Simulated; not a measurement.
## Equation of state of lanthanum, omega (AlB2-type)

Level of theory: DFT, PBEsol, plane waves (420 eV) with PAW, scalar-relativistic. The PAW files were generated under PBE, with cores re-solved for the functional.

The cell is scaled uniformly from the relaxed one, with fractional coordinates and shape fixed. Energies are extrapolated to zero smearing, pressures are those at the given smearing. Magnetic state: spin not included.

```
V (Å³/atom)  E − E₀ (meV/atom)  P (GPa)
     30.131               48.6     4.21
     31.501               20.1     2.62
     32.870                4.4     1.22
     34.240                0.0     0.01
     35.610                5.5    -1.05
     36.979               19.6    -1.97
     38.349               41.1    -2.76
```

Problem. Fit a third-order Birch-Murnaghan equation.

Solution. V₀ = 34.13 Å³/atom, B₀ = 29 GPa, B₀′ = 2.5.

Cost: 7 timed runs behind this (PBEsol equation of state; inputs of 3 atoms) needed 2.9 to 4.6 s of wall time each (median 3.7 s), on 2 threads (processor not recorded). The program was a development build.
